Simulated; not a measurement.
Input and command of a calculation (plane waves; scalar-relativistic PAW potentials unless the input names others):

```yaml
crystal:
  lattice:
    - [5.4026812835, 0.0, 0.0]
    - [-2.7013406418, 4.6788592401, 0.0]
    - [0.0, 0.0, 8.822544183]
  atoms:
    - { symbol: Cs, position: [0.0, 0.0, 0.0] }
    - { symbol: I, position: [0.6666666667, 0.3333333333, 0.25] }
    - { symbol: Cs, position: [0.3333333333, 0.6666666667, 0.5] }
    - { symbol: I, position: [0.6666666667, 0.3333333333, 0.75] }
basis:
  ecutwfc: 420
kpoints:
  mp_grid: { grid: [6, 6, 3] }
hamiltonian:
  xc: pbesol
scf:
  occupations: { method: gaussian, width: 0.02 }
  max_iter: 2
output:
  forces: true
  eigenvalues: true
  stress: true
relax:
  adjacent_minimum: "off"
  f_tol: 0.01
  max_steps: 45
  cell: { stress_tol: 0.05 }
```

```bash
dft run input.yaml --threads 1 --pin off --max-ram 2560MiB --backend cpu --events-out ev --progress --plain --runs-dir out
```

Abridged log:
```
Basis set: ecut = 420 eV, 4319 PW (Γ), exchange–correlation on 80×80×120 points (8 copies of the dense FFT grid, shifted against one another)
Bands: 32, of which v1, the nominal top of the filled ones, is band 26 counted from 1 (25 counted from 0)
Symmetry: 24 space group operations
k-points: 14 of 108
SCF iter   1: F=—  HF=-26042.250449 eV  |F-HF|=—  |Δ(HF+E_count)|=         —  Δρ=1.33e-3  dr2=2.34e-3  ethr=1.77e-3  ⟨swp⟩=8.0  Hψ=5105  notcnv=0
SCF iter   2: F=—  HF=-26042.250629 eV  |F-HF|=—  |Δ(HF+E_count)|=   1.80e-4  Δρ=6.68e-4  dr2=5.44e-4  ethr=4.50e-6  ⟨swp⟩=5.1  Hψ=2342  notcnv=0
```

Task: What is wrong with this input?

Result: The fault is too few SCF iterations (scf.max_iter: not typed → 2, the first being the value of the sound run). Setting it back cures it. The log, from which this was withheld above, says: «Error: did not converge after 2 iterations: dr2 = 5.44e-4 (threshold 1.00e-7), under the density mixer `msr1`, which `scf.mixing.algorithm: auto` chose by the deck's other keys (type `scf.mixing.algorithm: msr1` to keep it); raise `scf.max_iter`, which need not help a stalled SCF, or adjust the mixing (`scf.mixing`) or, under a smearing, its width (`scf.occupations.width` …» The run stopped without converging. A reference run from the same start on usual settings converged, and the end of its own relaxation has pressure 0.01 GPa, largest force 0.000 eV/Å, gap on the mesh 3.59 eV.

The run took 3.1 s on 1 thread of Intel(R) Xeon(R) Platinum 8488C (Sapphire Rapids), with other jobs on the host, peak memory 0.48 GiB.